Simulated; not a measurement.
**Is this Co2Si6Ni structure a true minimum?**

The cell was found from a structure generator's guess, not taken from experiment.

Method: DFT PBE, scalar-relativistic, plane waves, PAW. Settings: cutoff 420 eV, Γ-centred mesh 14×14×14 on the computed 9-atom cell, Gaussian smearing of 0.10 eV; no spin polarisation.

The cell below (9 atoms, space group I4/mmm (No. 139)) is relaxed within its symmetry.

```yaml
crystal:
  lattice:
    - [-1.89927, 1.89927, 8.06968]
    - [1.89927, -1.89927, 8.06968]
    - [1.89927, 1.89927, -8.06968]
  atoms:
    - { symbol: Co, position: [0.83411, 0.83411, 0.00000] }
    - { symbol: Co, position: [0.16589, 0.16589, 0.00000] }
    - { symbol: Si, position: [0.91462, 0.41462, 0.50000] }
    - { symbol: Si, position: [0.58538, 0.08538, 0.50000] }
    - { symbol: Si, position: [0.25000, 0.75000, 0.50000] }
    - { symbol: Si, position: [0.08538, 0.58538, 0.50000] }
    - { symbol: Si, position: [0.75000, 0.25000, 0.50000] }
    - { symbol: Si, position: [0.41462, 0.91462, 0.50000] }
    - { symbol: Ni, position: [0.50000, 0.50000, 0.00000] }
```

For the test it was strained at random (σ = 1.5 % a component), the atoms were moved at random (σ = 0.05 Å), and all was relaxed again on a coarse 6×6×6 mesh (in the run’s order of axes) with 0.20 eV smearing, with no symmetry imposed.

Trial moments died out on the coarse mesh, so the last step has no spin; another magnetic start might hold.

Question: Does it come back?

Answer: It returns, within 1 meV/atom of the unmoved cell on that mesh and with the same symmetry when read at 0.1 Å. No instability shows in this cell; modes of other wave vectors, which need another repeat, aren't tested.

Wall-clock times with 9 atoms in the input, where recorded: PBE single point (2 runs), 4.1 to 18 s each; PBE cell relaxation (2 runs), 1.9 to 2 min each. They ran on 4 threads of Intel Xeon at 2.7 GHz. Launch command: `dft run input.yaml --threads 4 --pin off --max-ram 8192MiB --backend cpu --events-out ev --progress --plain --runs-dir out`. The times give a sense of scale, and aren't a controlled comparison. The hosts were shared, and the program was a development build.
